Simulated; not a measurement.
# CO on a two-dimensional sheet of BN of the honeycomb type: a probe moved over the surface at fixed height

How does the energy of CO on a two-dimensional sheet of BN of the honeycomb type (8 atoms of substrate and one adsorbate in a 2 × 2 cell) change over two coordinates at once? A grid of runs gives the map.

Computed with an electronic-structure code (DFT PBE+D3(BJ), scalar-relativistic, plane waves, PAW, unless a step's input says otherwise).

4 further runs of the same task are left out: 4 set aside as unsound or not needed. Runs told in other sessions of the task aren't counted.

## Step 1: The structure to begin with

Symmetry: P-6m2, No. 187, hexagonal system. Conventional cell: a = 2.508 Å, b = 2.508 Å, c = 28.000 Å, α = 90.00°, β = 90.00°, γ = 120.00°. B (site symmetry -6m2) has 3 N at 1.45 Å in its first shell of neighbours. Around N (site symmetry -6m2) lie 3 B at 1.45 Å.

Coordinates:

```cif
data_structure
_symmetry_space_group_name_H-M 'P-6m2'
_symmetry_Int_Tables_number 187
_cell_length_a 2.5082
_cell_length_b 2.5082
_cell_length_c 28.0000
_cell_angle_alpha 90.000
_cell_angle_beta 90.000
_cell_angle_gamma 120.000
_cell_volume 152.55
loop_
_atom_site_label
_atom_site_type_symbol
_atom_site_symmetry_multiplicity
_atom_site_Wyckoff_symbol
_atom_site_fract_x
_atom_site_fract_y
_atom_site_fract_z
_atom_site_occupancy
B1 B 1 d 0.33333 0.66667 0.50000 1
N1 N 1 f 0.66667 0.33333 0.50000 1
```

This sheet was relaxed beforehand with the same method; its gap on the mesh is 4.67 eV.

## Step 2: The clean substrate in the cell of the map

The cell repeats along c, and a dipole correction in the vacuum removes the field between the copies.

input.yaml reads:

```yaml
crystal:
  lattice:
    - [5.016356561, -1.0e-10, 0.0]
    - [-2.5081782804, 4.3442922163, 0.0]
    - [0.0, 0.0, 18.55]
  atoms:
    - { symbol: B, position: [0.1666666667, 0.3333333333, 0.2156334232] }
    - { symbol: B, position: [0.1666666667, 0.8333333333, 0.2156334232] }
    - { symbol: B, position: [0.6666666667, 0.3333333333, 0.2156334232] }
    - { symbol: B, position: [0.6666666667, 0.8333333333, 0.2156334232] }
    - { symbol: "N", position: [0.3333333333, 0.1666666667, 0.2156334232] }
    - { symbol: "N", position: [0.3333333333, 0.6666666667, 0.2156334232] }
    - { symbol: "N", position: [0.8333333333, 0.1666666667, 0.2156334232] }
    - { symbol: "N", position: [0.8333333333, 0.6666666667, 0.2156334232] }
basis:
  ecutwfc: 420
kpoints:
  mp_grid: { grid: [6, 6, 1] }
hamiltonian:
  xc: pbe
  pseudopotentials: { kind: paw, paw: { folder: soft_1 } }
  dispersion: d3bj
scf:
  occupations: { method: gaussian, width: 0.05 }
output:
  forces: true
  eigenvalues: true
efield:
  axis: 3
  dipole_correction: true
  ramp_width: 0.04
```

Run with:

```bash
dft run input.yaml --threads 1 --pin off --max-ram 3072MiB --backend cpu --events-out ev --progress --plain --runs-dir out
```

The program printed:

```text
Warning: RAYON_NUM_THREADS=1 ignored (pool sized by the plan → 1); use --threads N
Engine: dft, aarch64-unknown-linux-gnu
Pseudopotentials: kind: paw
Pseudopotential: B, paw, valence charge 3, recommended cutoff 420 eV (normal), <dir>
Pseudopotential: N, paw, valence charge 5, recommended cutoff 420 eV (normal), <dir>
Functional definition: PBE
  parameter kappa = 0.804
  parameter beta = 0.06672455060314922
  exchange = pbe_x(kappa = kappa, mu = beta*pi^2/3)
  correlation = pbe_c(beta = beta)
Crystal: 8 atoms, lattice volume = 404.251 Å³
Basis set: ecut = 420 eV, 7939 PW (Γ), exchange–correlation on 72×72×250 points (8 copies of the dense FFT grid, shifted against one another)
Bands: 24, of which v1, the nominal top of the filled ones, is band 16 counted from 1 (15 counted from 0)
Symmetry: 24 space group operations
k-points: 7 of 36 (time reversal used)
Non-local potential: B, projectors of the file, l = 0: 2, l = 1: 2, l = 2: 1
Non-local potential: N, projectors of the file, l = 0: 2, l = 1: 2, l = 2: 1
PAW form: soft (Blöchl's): semilocal exchange-correlation on the pseudo side does not see the compensation charge
PAW one-centre angular grid: B, 110 points (default); XC on 64 Gauss nodes
PAW one-centre angular grid: N, 110 points (default); XC on 64 Gauss nodes
Initial density: superposition of atomic densities (neutral atoms: chi_scale 0, normalization atom)
Initial wavefunctions: pseudopotential atomic-orbital guess
Functional: x = pbe(κ = 0.804, μ = 0.2195149727645171), c = pbe(β = 0.06672455060314922)
SCF iter   1: F=—  HF=-2177.775181 eV  |F-HF|=—  |Δ(HF+E_count)|=         —  Δρ=7.07e-2  dr2=2.09e1  ethr=3.10e-3  p=-0.000 e·Å  D=-6.64e-7 V/Å  ΔV_dip=0.00 eV  dr2_dipole=6.17e-10  V_vac-E_F(+/−)=8.14/8.14 eV  ⟨swp⟩=9.3  Hψ=1073  notcnv=0  defer=3
efield: sawtooth ramp at fractional position 0.6956 (placed from the atoms, in the widest stretch of the axis that holds none; the zero of the levels goes with the place), width 0.0400; the density the first Hamiltonian is built on has a dipole p = -0.000 e·Å; the dipole correction subtracts the counter field D = -6.64e-7 V/Å, which shifts the + side's vacuum level by +0.00 eV against the − side's; the planar-averaged density in the ramp window peaks in size at 1.2e-6 e/Å³
preconditioner: auto → Resta (q_TF=auto, 1.788 Å⁻¹)  ε∞=1.4  [insulator: Δε(μ)=6.520 eV  Ē_g=16.876 eV  σ=0.050 eV  W_gap=1.00  n_scr=52 (ndim 8)  ℏωp=10.4 eV  f_vac=0.749  D(μ)=0.00/eV (n_scr^D=0)  ε∞_Penn≈1.4  vacuum switching on, ρ_ref=2.1e-2 e/Å³]
SCF iter   2: F=—  HF=-2171.008974 eV  |F-HF|=—  |Δ(HF+E_count)|=    6.77e0  Δρ=3.04e-2  dr2=2.12e0  ethr=3.10e-3  p=-0.000 e·Å  D=-5.60e-6 V/Å  ΔV_dip=0.00 eV  dr2_dipole=1.79e-10  V_vac-E_F(+/−)=4.66/4.66 eV  ⟨swp⟩=3.9  Hψ=513  notcnv=0  defer=16
SCF iter   3: F=—  HF=-2170.425083 eV  |F-HF|=—  |Δ(HF+E_count)|=   5.84e-1  Δρ=1.08e-2  dr2=3.22e-1  ethr=3.10e-3  p=-0.000 e·Å  D=-2.17e-6 V/Å  ΔV_dip=0.00 eV  dr2_dipole=1.40e-11  V_vac-E_F(+/−)=4.22/4.22 eV  ⟨swp⟩=2.1  Hψ=357  notcnv=0  defer=12
SCF iter   4: F=—  HF=-2170.363930 eV  |F-HF|=—  |Δ(HF+E_count)|=   6.12e-2  Δρ=4.38e-3  dr2=5.43e-2  ethr=1.01e-3  p=0.000 e·Å  D=3.13e-7 V/Å  ΔV_dip=-0.00 eV  dr2_dipole=1.89e-11  V_vac-E_F(+/−)=3.77/3.77 eV  ⟨swp⟩=3.0  Hψ=275  notcnv=0  defer=12
SCF iter   5: F=—  HF=-2170.353695 eV  |F-HF|=—  |Δ(HF+E_count)|=   1.02e-2  Δρ=8.21e-4  dr2=1.72e-3  ethr=1.70e-4  p=-0.000 e·Å  D=-2.82e-6 V/Å  ΔV_dip=0.00 eV  dr2_dipole=5.42e-11  V_vac-E_F(+/−)=3.53/3.53 eV  ⟨swp⟩=3.0  Hψ=296  notcnv=0  defer=12
SCF iter   6: F=—  HF=-2170.353639 eV  |F-HF|=—  |Δ(HF+E_count)|=   5.59e-5  Δρ=1.28e-4  dr2=5.66e-5  ethr=5.36e-6  p=0.000 e·Å  D=4.35e-6 V/Å  ΔV_dip=-0.00 eV  dr2_dipole=3.06e-10  V_vac-E_F(+/−)=3.49/3.49 eV  ⟨swp⟩=2.3  Hψ=246  notcnv=0  defer=12
SCF iter   7: F=—  HF=-2170.353384 eV  |F-HF|=—  |Δ(HF+E_count)|=   2.55e-4  Δρ=7.42e-6  dr2=2.70e-7  ethr=1.77e-7  p=-0.000 e·Å  D=-5.62e-6 V/Å  ΔV_dip=0.00 eV  dr2_dipole=3.04e-10  V_vac-E_F(+/−)=3.48/3.48 eV  ⟨swp⟩=2.6  Hψ=271  notcnv=0  defer=12
SCF iter   8: F=-2170.353384 eV  HF=-2170.353384 eV  |F-HF|=8.02e-9  |Δ(HF+E_count)|=   4.18e-8  Δρ=7.45e-7  dr2=8.60e-9  ethr=3.13e-10  p=0.000 e·Å  D=9.05e-6 V/Å  ΔV_dip=-0.00 eV  dr2_dipole=1.10e-9  V_vac-E_F(+/−)=3.48/3.48 eV  ⟨swp⟩=14.7  Hψ=1228  notcnv=0
SCF 1 converged in 8 iterations: F = -2170.353384 eV  dr2 = 8.60e-9
SCF converged after 8 iterations
Free energy (F): -2170.353384 eV
Harris-Foulkes:  -2170.353384 eV  (|F-HF|=8.02e-9)
Internal energy: -2170.353384 eV  (E = F + TS)
E sigma→0 (E₀):  -2170.353384 eV
Fermi energy:    -1.588781 eV
Dipole field:    D = -0.000022 V/Å  (p = -0.000050 e·Å, saw-weighted, corrected)
Work function:   Φ+ = 3.4766 eV   Φ− = 3.4762 eV
Levels:          The Fermi level and band energies are counted from a zero that moves with the ramp; work functions are not
--- Per-component energies (eV) ---
  E_band       = -353.549844
  E_kinetic    = 724.073164
  E_local      = -11830.881891  (includes V_loc(G=0)·N_el)
  E_nonlocal   = 172.230541
  E_hartree    = 5564.484017
  E_xc         = -367.369177
  E_vxc        = -452.976256  (∫ρ·V_xc dr)
  E_paw        = -827.982646  (= ΣΔE_a)
  E_vpaw       = -94.966303  (= ΣTr[D̂ρ^β])
  E_aug_tail   = 0.003677  (compensation charges beyond the density's cutoff)
  E_efield     = 0.000000  (sawtooth field / dipole correction)
  E_vefield    = 0.000000  (∫n·V_field dr)
  E_ewald      = 4395.706271
  E_disp       = -0.617339  (pairwise vdW)
  E_smearing   = -0.000000  (= −TS)
  E_closure    = -0.000000  (closes the sum)
  Σ components = -2170.353384   (vs F -2170.353384, Δ=0.00e0)
--- Forces (eV/Å), atoms counted from 1 ---
  atom   1  B      0.00000000    -0.00000000    -0.00000289
  atom   2  B      0.00000000    -0.00000000    -0.00000289
  atom   3  B      0.00000000    -0.00000000    -0.00000289
  atom   4  B      0.00000000    -0.00000000    -0.00000289
  atom   5  N     -0.00000000     0.00000000     0.00010563
  atom   6  N     -0.00000000     0.00000000     0.00010563
  atom   7  N     -0.00000000     0.00000000     0.00010563
  atom   8  N     -0.00000000     0.00000000     0.00010563
  max |Σ_I F_I| component: 4.11e-4 eV/Å
--- Band table (eV; the first three rows and the last of 7) ---
  k-point 0: bands = ["-21.5634", "-18.4943", "-18.4943", "-18.4943", "-12.7935", "-12.7935", "-12.7935", "-9.1486", "-8.0569", "-8.0569", "-8.0569", "-5.2703", "-5.2703", "-4.8277", "-4.8277", "-4.8277", "0.7607", "0.8676", "0.8676", "0.8676", "1.6823", "2.0754", "3.1643", "3.6105"]
  k-point 1: bands = ["-21.4303", "-18.8574", "-18.5255", "-18.5255", "-12.5628", "-12.5628", "-12.2073", "-8.9697", "-8.4101", "-8.4101", "-7.9150", "-5.8288", "-5.5273", "-5.3875", "-4.8841", "-4.8841", "0.9902", "1.0834", "1.0834", "1.6065", "1.8933", "2.2978", "3.3733", "3.8359"]
  k-point 2: bands = ["-21.0385", "-19.6292", "-18.5855", "-18.5855", "-11.9712", "-11.9712", "-10.7898", "-9.2278", "-9.2278", "-8.4413", "-7.5052", "-7.2362", "-6.5043", "-6.1538", "-4.9901", "-4.9901", "1.5445", "1.5445", "1.6519", "2.5151", "2.9612", "3.1083", "3.9827", "4.1139"]
  k-point 6: bands = ["-20.0580", "-20.0580", "-20.0580", "-17.9178", "-11.8077", "-11.0836", "-9.4376", "-9.4376", "-9.4376", "-7.8417", "-7.8417", "-7.8417", "-7.1038", "-7.1038", "-7.1038", "-3.9255", "0.7479", "3.3790", "3.3790", "3.3790", "3.7180", "3.7180", "3.7180", "4.7261"]
```

Wall time 6 s (1 thread of Arm Neoverse V2, shared host); peak memory 0.42 GiB.

This gives gap on the mesh 4.67 eV; ionisation potential 5.81 eV; electron affinity 1.14 eV.

Plane-averaged electrostatic potential energy of an electron across the slab, counted from the valence-band top:

z (Å), V (eV) and a bar:
```
     0.00       5.81 ##############################
     0.30       5.81 ##############################
     0.59       5.81 ##############################
     0.89       5.81 ##############################
     1.19       5.81 ##############################
     1.48       5.80 ##############################
     1.78       5.78 ##############################
     2.08       5.72 ##############################
     2.37       5.55 ##############################
     2.67       5.10 #############################
     2.97       3.83 ############################
     3.26       0.44 #######################
     3.56      -9.78 ###########
     3.86     -18.91 
     4.16     -18.68 
     4.45      -9.22 ############
     4.75       0.71 ########################
     5.05       3.93 ############################
     5.34       5.13 #############################
     5.64       5.56 ##############################
     5.94       5.72 ##############################
     6.23       5.78 ##############################
     6.53       5.80 ##############################
     6.83       5.81 ##############################
     7.12       5.81 ##############################
     7.42       5.81 ##############################
     7.72       5.81 ##############################
     8.01       5.81 ##############################
     8.31       5.81 ##############################
     8.61       5.81 ##############################
     8.90       5.81 ##############################
     9.20       5.81 ##############################
     9.50       5.81 ##############################
     9.79       5.81 ##############################
```

## Step 3: A run with other settings

input.yaml, as its differences from that of step 2:

```diff
@@ -22,4 +22,6 @@
   dispersion: d3bj
+  hubbard: { sites: [{ species: "N", l: p, u_eff: -5.0 }] }
 scf:
   occupations: { method: gaussian, width: 0.05 }
+  max_iter: 75
 output:
```

Run with:

```bash
dft run input.yaml --threads 1 --pin off --max-ram 3072MiB --backend cpu --events-out ev --progress --plain --runs-dir out
```

The program printed, shortened:

```text
Warning: RAYON_NUM_THREADS=1 ignored (pool sized by the plan → 1); use --threads N
B: projections on atomic orbitals take those of the free atom [He] 2s2 2p1, of charge +0.00 (hamiltonian.pseudopotentials.projection_atoms); the dataset's partial waves leave at most 2.9e-9 of an orbital's norm unspanned inside its sphere
[...]
  atom   2  B      0.00000000    -0.00000000     0.00000245
  atom   3  B      0.00000000    -0.00000000     0.00000245
  atom   4  B      0.00000000    -0.00000000     0.00000245
  atom   5  N     -0.00000000     0.00000000     0.00001324
  atom   6  N     -0.00000000     0.00000000     0.00001324
  atom   7  N     -0.00000000     0.00000000     0.00001324
  atom   8  N     -0.00000000     0.00000000     0.00001324
[...]
--- Band table (eV; the first three rows and the last of 7) ---
[... band rows left out ...]
[...]
Occupation matrices written to <dir>
```

It took 7.5 s on 1 thread of Arm Neoverse V2, shared host; peak memory 0.42 GiB.

## Step 4: Checking the result

This run ends as converged. That alone doesn't make the input a sound one.

In the input, hamiltonian.hubbard.sites is [{species: N, l: p, u_eff: -5.0}]. The U is negative: it rewards fractional occupations of the shell, where a positive U penalises them, and shifts its filled levels up and its empty ones down.

The way back: delete hamiltonian.hubbard.sites.

| run | ending | energy change | gap (eV) | force (eV/Å) | cycles | time |
| --- | --- | --- | --- | --- | --- | --- |
| step 2 | converged | 0 | 4.67 | 0.00 | 8 | 6 s |
| altered | converged | -1.59 eV/atom (Hubbard term changed: no physical gain or loss) | 4.00 | 0.00 | 8 | 7.5 s |

Changing the Hubbard U moves the energy by -1.59 eV/atom, and the gap on the mesh goes from 4.67 to 4.00 eV. The U term adds an energy of its own, so the shift says nothing about which run is better.

## Step 5: Plan of the scan

Atoms count from 1 in the order of the input.

CO (O end down) is moved over the surface cell at a fixed height above a rigid substrate; the origin of the map has the adsorbate above B1; the height is held at 2.90 Å.

First coordinate, position of O9 along the first surface vector, from above B1: 6 values from 0.000 to 0.833, periodic. Second coordinate, position of O9 along the second surface vector, from above B1: 6 values from 0.000 to 0.833, periodic.

Nothing else is relaxed. Points are written as (first, second).

The two vectors of the plane (Å): (2.508, 0.000, 0.000); (-1.254, 2.172, 0.000).

Of the runs on the grid, 8 are shown in the steps below; the others differ only in the two coordinates.

(Continued in part 2 of 4.)
